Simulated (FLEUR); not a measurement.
# 1 ML Ni on Pt(001), 3 substrate layers: which magnetic order is lowest

Does 1 ML Ni on Pt(001), 3 substrate layers prefer parallel or opposed moments?

Calculated with FLEUR MaX-R8.1; PBE; all-electron FLAPW film, Dirac cores, scalar-relativistic bands.

**1. The starting structure**

The cell holds 4 atoms: 3 Pt and 1 Ni. Cell: a = 2.773 Å, b = 2.773 Å, c = 19.816 Å, α = 90.0°, β = 90.0°, γ = 90.0°. Vacuum lies along c.

Structure file:

```xyz
4
Lattice="2.7731 0.0000 0.0000 0.0000 2.7731 0.0000 0.0000 0.0000 19.8163" Properties=species:S:1:pos:R:3
Pt    0.0000    0.0000    7.0000
Pt    1.3866    1.3866    8.9609
Pt    0.0000    0.0000   10.9218
Ni    1.3866    1.3866   12.6768
```

It is built of layers of Pt (space group 225) and Ni (space group 225).

**2. Run 1 (ferro +)**

The parallel start comes first: it shows whether parallel moments hold.

inpgen writes inp.xml from crystal.txt; cutoffs, mixing, functional, smearing and local orbitals are then set in the file. The k list default-1 (kpts.xml, not shown) is a Γ-centred 12×12×1 mesh; where the ranks do not divide the number of points, some are split in two of half the weight.

inp.xml

```
<?xml version="1.0" encoding="UTF-8" standalone="no"?>
<fleurInput fleurInputVersion="0.39">
   <comment>
      NiPt3
   </comment>
   <calculationSetup>
      <cutoffs Kmax="3.6" Gmax="10.8" GmaxXC="10.8" numbands="0"/>
      <scfLoop itmax="140" minDistance="0.00002" maxIterBroyd="15" imix="Anderson" alpha="0.03" precondParam="0.0" spinf="2.0" sdNocoIR="T"/>
      <coreElectrons ctail="T" frcor="F" kcrel="0" coretail_lmax="0"/>
      <xcFunctional name="pbe" relativisticCorrections="F"/>
      <magnetism jspins="2"/>
      <soc l_soc="F" theta="0.0" phi="0.0" spav="F"/>
      <expertModes spex="0" secvar="F"/>
      <geometryOptimization l_f="F" forcealpha="1.0" forcemix="BFGS" epsdisp="0.00001" epsforce="0.00001"/>
      <ldaU l_linMix="F" mixParam="0.05" spinf="1.0"/>
   </calculationSetup>
   <cell>
      <bzIntegration valenceElectrons="66.0" mode="hist" fermiSmearingEnergy="0.00183747">
         <kPointListSelection listName="default-1"/>
         <xi:include xmlns:xi="http://www.w3.org/2001/XInclude" href="kpts.xml"> </xi:include>
      </bzIntegration>
      <xi:include xmlns:xi="http://www.w3.org/2001/XInclude" href="sym.xml"> </xi:include>
      <filmLattice scale="1.0" dVac="16.25" dTilda="18.75">
         <bravaisMatrixFilm>
            <row-1>    5.2404580976381219     0.0000000000000000</row-1>
            <row-2>    0.0000000000000000     5.2404580976381219</row-2>
         </bravaisMatrixFilm>
         <vacuumEnergyParameters vacuum="1" spinUp="-.25" spinDown="-.25"/>
         <vacuumEnergyParameters vacuum="2" spinUp="-.25" spinDown="-.25"/>
      </filmLattice>
   </cell>
   <atomSpecies>
      <species name="Platinum (Pt)" element="Pt" atomicNumber="78">
         <mtSphere radius="2.36" gridPoints="781" logIncrement="0.017"/>
         <atomicCutoffs lmax="8" lnonsphr="6"/>
         <electronConfig flipSpins="F">
            <coreConfig>(1s1/2) (2s1/2) (2p1/2) (2p3/2) (3s1/2) (3p1/2) (3p3/2) (4s1/2) (3d3/2) (3d5/2) (4p1/2) (4p3/2) (5s1/2) (4d3/2) (4d5/2) (4f5/2) (4f7/2)</coreConfig>
            <valenceConfig>(5p1/2) (5p3/2) (6s1/2) (5d3/2) (5d5/2)</valenceConfig>
            <stateOccupation state="(6s1/2)" spinUp="0.500000" spinDown="0.500000"/>
            <stateOccupation state="(5d3/2)" spinUp="1.800000" spinDown="1.800000"/>
            <stateOccupation state="(5d5/2)" spinUp="2.700000" spinDown="2.700000"/>
         </electronConfig>
         <energyParameters s="6" p="6" d="5" f="5"/>
         <lo type="SCLO" l="1" n="5" eDeriv="0"/>
      </species>
      <species name="Nickel (Ni1.000" element="Ni" atomicNumber="28">
         <mtSphere radius="2.36" gridPoints="781" logIncrement="0.016"/>
         <atomicCutoffs lmax="8" lnonsphr="6"/>
         <electronConfig flipSpins="F">
            <coreConfig>(1s1/2) (2s1/2) (2p1/2) (2p3/2)</coreConfig>
            <valenceConfig>(3s1/2) (3p1/2) (3p3/2) (4s1/2) (3d3/2) (3d5/2)</valenceConfig>
            <stateOccupation state="(3d3/2)" spinUp="1.6" spinDown="1.6"/>
            <stateOccupation state="(3d5/2)" spinUp="2.9" spinDown="1.9"/>
         </electronConfig>
         <energyParameters s="4" p="4" d="3" f="4"/>
         <lo type="SCLO" l="0" n="3" eDeriv="0"/>
         <lo type="SCLO" l="1" n="3" eDeriv="0"/>
      </species>
   </atomSpecies>
   <atomGroups>
      <atomGroup species="Platinum (Pt)">
         <filmPos label="                   1">.0000000000 .0000000000 -5.3637871323</filmPos>
         <force calculate="T" relaxXYZ="TTT"/>
      </atomGroup>
      <atomGroup species="Platinum (Pt)">
         <filmPos label="                   2">1.000/2.000 1.000/2.000 -1.6582239731</filmPos>
         <force calculate="T" relaxXYZ="TTT"/>
      </atomGroup>
      <atomGroup species="Platinum (Pt)">
         <filmPos label="                   3">.0000000000 .0000000000 2.0473391861</filmPos>
         <force calculate="T" relaxXYZ="TTT"/>
      </atomGroup>
      <atomGroup species="Nickel (Ni1.000">
         <filmPos label="                   4">1.000/2.000 1.000/2.000 5.3637871323</filmPos>
         <force calculate="T" relaxXYZ="TTT"/>
      </atomGroup>
   </atomGroups>
   <output dos="F" band="F" slice="F">
      <bandDOS minEnergy="-.5*Htr" maxEnergy="0.5*Htr" sigma="0.015" storeEVData="T"/>
      <plotting iplot="0" polar="F">
         <plot TwoD="T" vec1="  1.0  0.0  0.0" vec2="  0.0  1.0  0.0" vec3="  0.0  0.0  1.0" zero="  0.0  0.0 -0.5" file="plot"/>
      </plotting>
      <moessbauerParams electricFieldGradient="F" isomerShift="F" coreHyperfine="F" valenceHyperfine="F"/>
   </output>
</fleurInput>
```

crystal.txt

```
NiPt3
&input film=T cartesian=F /
2.77313100000  0.00000000000  0.00000000000
0.00000000000  2.77313100000  0.00000000000
0.00000000000  0.00000000000  1.00000000000
1.8897261246
1.0 1.0 1.0

4
78 0.00000000000  0.00000000000  -5.36378713226
78 0.50000000000  0.50000000000  -1.65822397309
78 0.00000000000  0.00000000000  2.04733918609
28 0.50000000000  0.50000000000  5.36378713226 : 1.000

&kpt div1=12 div2=12 div3=1 gamma=T /
```

Run with:

```bash
$ OMP_NUM_THREADS=1 inpgen -f crystal.txt > inpgen.log  # inp.xml is then edited as shown
$ OMP_NUM_THREADS=1 mpirun -n 4 fleur_MPI > fleur.log
```

The log of the run:

```text
Welcome to FLEUR        (www.flapw.de)
      MaX-Release 8.1          (www.max-centre.eu)

 ========== k-point set info ==========
 Selected k-point list: default-1
 k-point list type: mesh
 12 x 12 x 1
 Number of k points: 28

 ------------Calculation Setup---------------------------
 Number of MPI-tasks      :            4
 Number of PE/node        :            4
 Number of OMP-threads    :            1
 k-points in parallel     :            4
 pe's per k-point         :            1
 No of k-point loops      :            7
 Eigenvalue solver        :       lapack
 Number of basis functions:          448
 Approximate size of matrices (H+S) per k-point:         0.006 GB
 --------------------------------------------------------
 Iteration:     1   Distance:      34.24874486 me/bohr^3
 Iteration:     2   Distance:      19.63727753 me/bohr^3
 Iteration:     3   Distance:      29.02443216 me/bohr^3
 Iteration:     4   Distance:      16.18813870 me/bohr^3
 Iteration:     5   Distance:      13.49011514 me/bohr^3
 Iteration:     6   Distance:      11.32615920 me/bohr^3
 Iteration:     7   Distance:       9.84075916 me/bohr^3
 Iteration:     8   Distance:       5.24024951 me/bohr^3
 Iteration:     9   Distance:       5.96123960 me/bohr^3
 Iteration:    10   Distance:       6.60511631 me/bohr^3
[... 42 iterations left out ...]
 Iteration:    53   Distance:       0.00070174 me/bohr^3
 Iteration:    54   Distance:       0.00059100 me/bohr^3
 Iteration:    55   Distance:       0.00015139 me/bohr^3
 Iteration:    56   Distance:       0.00018206 me/bohr^3
 Iteration:    57   Distance:       0.00022448 me/bohr^3
 Iteration:    58   Distance:       0.00064646 me/bohr^3
 Iteration:    59   Distance:       0.00011527 me/bohr^3
 Iteration:    60   Distance:       0.00012820 me/bohr^3
 Iteration:    61   Distance:       0.00004800 me/bohr^3
 Iteration:    62   Distance:       0.00001870 me/bohr^3

 ********************************************************************
 Run finished successfully
 Stop message:
   all done
 ********************************************************************

--- out.xml (last complete iteration) ---
<iteration numberForCurrentRun="   62" overallNumber="   62">
         [... left out ...]
         <bandgap value="0.0023288483" units="eV"/>
         <sumValenceSingleParticleEnergies value="-71.6653301221" units="Htr"/>
         <FermiEnergy value="-0.1702403585" units="Htr"/>
         <valenceDensity>
            <mtCharges spin="1">
               <mtCharge atomType="1" total="6.9923376" s="0.1982761" p="3.0793155" d="3.6982565" f="0.0130394"/>
               <mtCharge atomType="2" total="7.0772082" s="0.1986109" p="3.1258149" d="3.7255492" f="0.0219490"/>
               <mtCharge atomType="3" total="7.1442426" s="0.2079530" p="3.1259545" d="3.7864869" f="0.0191467"/>
               <mtCharge atomType="4" total="8.9163484" s="1.1928288" p="3.1270706" d="4.5834454" f="0.0096346"/>
            </mtCharges>
            <mtCharges spin="2">
               <mtCharge atomType="1" total="6.9295841" s="0.1997689" p="3.0810442" d="3.6325628" f="0.0128206"/>
               <mtCharge atomType="2" total="6.9170468" s="0.2002294" p="3.1286644" d="3.5610778" f="0.0219291"/>
               <mtCharge atomType="3" total="6.8496576" s="0.2101854" p="3.1323898" d="3.4826190" f="0.0198583"/>
               <mtCharge atomType="4" total="8.0754447" s="1.1938817" p="3.1335150" d="3.7352711" f="0.0095094"/>
            </mtCharges>
            <spinDependentCharge spin="1" total="33.6509939" interstitial="3.4166532" mtSpheres="30.1301368" vacuum1="0.0385839" vacuum2="0.0656200"/>
            <spinDependentCharge spin="2" total="32.3490065" interstitial="3.4669934" mtSpheres="28.7717332" vacuum1="0.0452155" vacuum2="0.0650644"/>
            <totalCharge value="66.0000003569"/>
         </valenceDensity>
         [... left out ...]
         <allElectronCharges>
            <spinDependentCharge spin="1" total="131.6509939" interstitial="3.4198902" mtSpheres="128.1268956" vacuum1="0.0385839" vacuum2="0.0656242"/>
            <spinDependentCharge spin="2" total="130.3490065" interstitial="3.4702281" mtSpheres="126.7684943" vacuum1="0.0452155" vacuum2="0.0650685"/>
            <totalCharge value="262.0000003171"/>
         </allElectronCharges>
         <magneticMomentsInMTSpheres units="muBohr">
            <globalMagMoment atomType="1" vec="0.00000   0.00000   0.06275"/>
            <localMagMoment atomType="1" vec="0.00000   0.00000   0.06275"/>
            <globalMagMoment atomType="2" vec="0.00000   0.00000   0.16016"/>
            <localMagMoment atomType="2" vec="0.00000   0.00000   0.16016"/>
            <globalMagMoment atomType="3" vec="0.00000   0.00000   0.29458"/>
            <localMagMoment atomType="3" vec="0.00000   0.00000   0.29458"/>
            <globalMagMoment atomType="4" vec="0.00000   0.00000   0.84090"/>
            <localMagMoment atomType="4" vec="0.00000   0.00000   0.84090"/>
         </magneticMomentsInMTSpheres>
         <moessbauerParams unitsHFF="kG" unitsIS="e/bohr^3" unitsEFG="Htr/bohr^2">
         </moessbauerParams>
         <totalEnergy value="   -56860.9406499263" units="Htr">
            <sumOfEigenvalues value="   -35005.5756021448">
               <coreElectrons value="-34933.9102720227"/>
               <valenceElectrons value="-71.6653301221"/>
            </sumOfEigenvalues>
            <densityCoulombPotentialIntegral value="-98397.3344387396"/>
            <densityEffectivePotentialIntegral value="-99882.6744041206"/>
            <chargeDenXCDenIntegral value="-1135.4654006447"/>
            <FockExchangeEnergyValence value="0.0000000000"/>
            <FockExchangeEnergyCore value="0.0000000000"/>
            <atomTypeDependentContributions atomType="1">
               <electronNucleiInteractionDifferentMTs value="23166.1867863830"/>
               <MadelungTerm value="-26.3924139647"/>
            </atomTypeDependentContributions>
            <atomTypeDependentContributions atomType="2">
               <electronNucleiInteractionDifferentMTs value="23167.3956786975"/>
               <MadelungTerm value="-24.2007644817"/>
            </atomTypeDependentContributions>
            <atomTypeDependentContributions atomType="3">
               <electronNucleiInteractionDifferentMTs value="23167.2620470274"/>
               <MadelungTerm value="-24.2677943579"/>
            </atomTypeDependentContributions>
            <atomTypeDependentContributions atomType="4">
               <electronNucleiInteractionDifferentMTs value="1824.2270361028"/>
               <MadelungTerm value="-3.9743108727"/>
            </atomTypeDependentContributions>
            <tkbTimesEntropy value="0.0021901765"/>
            <freeEnergy value="-56860.9428401029"/>
            <extrapolationTo0K value="-56860.9417450146"/>
         </totalEnergy>
         <densityConvergence units="me/bohr^3">
            <chargeDensity spin="1" distance="0.0000134779"/>
            <chargeDensity spin="2" distance="0.0000105733"/>
            <overallChargeDensity distance="0.0000186964"/>
            <spinDensity distance="0.0000154057"/>
         </densityConvergence>
      </iteration>
```

Run time: 3 min. Hardware: 4 MPI ranks of Arm Neoverse V1, shared host; peak memory 0.36 GiB; 12 min of CPU time.

Spin moment in the muffin-tin sphere by atom:

```csv
atom,spin moment in the muffin-tin sphere (μB)
Pt1,0.063
Pt2,0.160
Pt3,0.295
Ni4,0.841
```

Read from the output:

* free energy: -1547265.0779 eV
* program's band gap on this mesh (in a metal only a level spacing): 0.002329 eV
* magnetization: 1.302 μB
* final state: ferromagnetic

After 62 cycles the largest moment stands at 0.841 μB.

**3. Run 2 (antiferro q=(1/2,1/2,0) +-)**

An opposed order shows whether neighbours prefer unlike signs.

This order needs a doubled cell of 8 atoms. The mesh is halved along the doubled vector, so that both cells sample the same points. The k list default-1 (kpts.xml, not shown) is a Γ-centred 12×6×1 mesh.

Edit inp.xml of step 2 so:

```diff
@@ -17,3 +17,3 @@
    <cell>
-      <bzIntegration valenceElectrons="66.0" mode="hist" fermiSmearingEnergy="0.00183747">
+      <bzIntegration valenceElectrons="132.0" mode="hist" fermiSmearingEnergy="0.00183747">
          <kPointListSelection listName="default-1"/>
@@ -24,4 +24,4 @@
          <bravaisMatrixFilm>
-            <row-1>    5.2404580976381219     0.0000000000000000</row-1>
-            <row-2>    0.0000000000000000     5.2404580976381219</row-2>
+            <row-1>    5.2404580976381219     5.2404580976381219</row-1>
+            <row-2>    0.0000000000000000    10.4809161952762437</row-2>
          </bravaisMatrixFilm>
@@ -58,2 +58,15 @@
       </species>
+      <species name="Nickel (Ni-1.000" element="Ni" atomicNumber="28">
+         <mtSphere radius="2.36" gridPoints="781" logIncrement="0.016"/>
+         <atomicCutoffs lmax="8" lnonsphr="6"/>
+         <electronConfig flipSpins="F">
+            <coreConfig>(1s1/2) (2s1/2) (2p1/2) (2p3/2)</coreConfig>
+            <valenceConfig>(3s1/2) (3p1/2) (3p3/2) (4s1/2) (3d3/2) (3d5/2)</valenceConfig>
+            <stateOccupation state="(3d3/2)" spinUp="1.6" spinDown="1.6"/>
+            <stateOccupation state="(3d5/2)" spinUp="1.9" spinDown="2.9"/>
+         </electronConfig>
+         <energyParameters s="4" p="4" d="3" f="4"/>
+         <lo type="SCLO" l="0" n="3" eDeriv="0"/>
+         <lo type="SCLO" l="1" n="3" eDeriv="0"/>
+      </species>
    </atomSpecies>
@@ -62,2 +75,3 @@
          <filmPos label="                   1">.0000000000 .0000000000 -5.3637871323</filmPos>
+         <filmPos label="                   2">.0000000000 1.000/2.000 -5.3637871323</filmPos>
          <force calculate="T" relaxXYZ="TTT"/>
@@ -65,3 +79,3 @@
       <atomGroup species="Platinum (Pt)">
-         <filmPos label="                   2">1.000/2.000 1.000/2.000 -1.6582239731</filmPos>
+         <filmPos label="                   3">1.000/2.000 .0000000000 -1.6582239731</filmPos>
          <force calculate="T" relaxXYZ="TTT"/>
@@ -69,3 +83,8 @@
       <atomGroup species="Platinum (Pt)">
-         <filmPos label="                   3">.0000000000 .0000000000 2.0473391861</filmPos>
+         <filmPos label="                   4">1.000/2.000 1.000/2.000 -1.6582239731</filmPos>
+         <force calculate="T" relaxXYZ="TTT"/>
+      </atomGroup>
+      <atomGroup species="Platinum (Pt)">
+         <filmPos label="                   5">.0000000000 .0000000000 2.0473391861</filmPos>
+         <filmPos label="                   6">.0000000000 1.000/2.000 2.0473391861</filmPos>
          <force calculate="T" relaxXYZ="TTT"/>
@@ -73,3 +92,7 @@
       <atomGroup species="Nickel (Ni1.000">
-         <filmPos label="                   4">1.000/2.000 1.000/2.000 5.3637871323</filmPos>
+         <filmPos label="                   7">1.000/2.000 .0000000000 5.3637871323</filmPos>
+         <force calculate="T" relaxXYZ="TTT"/>
+      </atomGroup>
+      <atomGroup species="Nickel (Ni-1.000">
+         <filmPos label="                   8">1.000/2.000 1.000/2.000 5.3637871323</filmPos>
          <force calculate="T" relaxXYZ="TTT"/>
```

crystal.txt

```
NiPt3
&input film=T cartesian=F /
2.77313100000  2.77313100000  0.00000000000
0.00000000000  5.54626200000  0.00000000000
0.00000000000  0.00000000000  1.00000000000
1.8897261246
1.0 1.0 1.0

8
78 0.00000000000  0.00000000000  -5.36378713226
78 0.00000000000  0.50000000000  -5.36378713226
78 0.50000000000  0.00000000000  -1.65822397309
78 0.50000000000  0.50000000000  -1.65822397309
78 0.00000000000  0.00000000000  2.04733918609
78 0.00000000000  0.50000000000  2.04733918609
28 0.50000000000  0.00000000000  5.36378713226 : 1.000
28 0.50000000000  0.50000000000  5.36378713226 : -1.000

&kpt div1=12 div2=6 div3=1 gamma=T /
```

The log of the run:

```text
[banner, memory and clock lines left out]
Welcome to FLEUR        (www.flapw.de)
      MaX-Release 8.1          (www.max-centre.eu)

 ========== k-point set info ==========
 Selected k-point list: default-1
 k-point list type: mesh
 0 x 0 x 0
 Number of k points: 28

 [... set-up left out ...]
 Iteration:     1   Distance:      34.24066956 me/bohr^3
 Iteration:     2   Distance:      20.03258418 me/bohr^3
 Iteration:     3   Distance:      29.06277891 me/bohr^3
 Iteration:     4   Distance:      30.52056525 me/bohr^3
 Iteration:     5   Distance:      11.16639893 me/bohr^3
 Iteration:     6   Distance:      11.68073634 me/bohr^3
 Iteration:     7   Distance:      18.20184245 me/bohr^3
 Iteration:     8   Distance:      12.62940432 me/bohr^3
[... lines left out ...]
[... 120 iterations left out ...]
[... lines left out ...]
 Iteration:   135   Distance:       0.00041127 me/bohr^3
 Iteration:   136   Distance:       0.00033091 me/bohr^3
 Iteration:   137   Distance:       0.00029987 me/bohr^3
 Iteration:   138   Distance:       0.00102877 me/bohr^3
 Iteration:   139   Distance:       0.00010889 me/bohr^3
 Iteration:   140   Distance:       0.00003655 me/bohr^3

 ********************************************************************
 Run finished successfully
 Stop message:
   all done
 ********************************************************************

--- out.xml (last complete iteration) ---
<iteration numberForCurrentRun="  140" overallNumber="  140">
         [... left out ...]
         <bandgap value="0.0000000000" units="eV"/>
         <sumValenceSingleParticleEnergies value="-143.4311889896" units="Htr"/>
         <FermiEnergy value="-0.1725907482" units="Htr"/>
         [... left out ...]
         <magneticMomentsInMTSpheres units="muBohr">
            <globalMagMoment atomType="1" vec="0.00000   0.00000   0.00000"/>
            <globalMagMoment atomType="2" vec="0.00000   0.00000   0.01218"/>
            <globalMagMoment atomType="3" vec="0.00000   0.00000  -0.01218"/>
            <globalMagMoment atomType="4" vec="0.00000   0.00000   0.00000"/>
            <globalMagMoment atomType="5" vec="0.00000   0.00000   0.32425"/>
            <globalMagMoment atomType="6" vec="0.00000   0.00000  -0.32424"/>
         </magneticMomentsInMTSpheres>
         [... left out ...]
         <totalEnergy value="  -113721.8757679545" units="Htr">
            <sumOfEigenvalues value="   -70012.3921597574">
               <coreElectrons value="-69868.9609707678"/>
               <valenceElectrons value="-143.4311889896"/>
            </sumOfEigenvalues>
            <densityCoulombPotentialIntegral value="-196795.8824229435"/>
            <densityEffectivePotentialIntegral value="-199766.5419754001"/>
            <chargeDenXCDenIntegral value="-2270.9157761715"/>
            <FockExchangeEnergyValence value="0.0000000000"/>
            <FockExchangeEnergyCore value="0.0000000000"/>
         [... left out ...]
            <atomTypeDependentContributions atomType="4">
[... rest left out ...]
```

Elapsed: 36 min, on 4 MPI ranks; peak memory 0.76 GiB.

The run stopped without converging, so none of its numbers is a property of the system.

After 140 cycles the density distance stands at 3.7e-5 me/bohr³, above the threshold of 2e-05.

(Continued in part 2 of 2.)

[Logs and program files are shortened in this print: banners, set-up blocks, solver, clock and traceback lines can be left out without a mark of their own.]

[Logs are printed without paths, hosts, clocks, repeated set-up lines and the standing remarks that a program may print on its own settings, such as how far it seeks lower states.]

[Hosts, paths, dates, database ids (printed as entryN), source tags and the programs' standing remarks are cut or masked in the printed files.]

[Where a cell is said to come from a database of computed structures, the database is the Materials Project.]
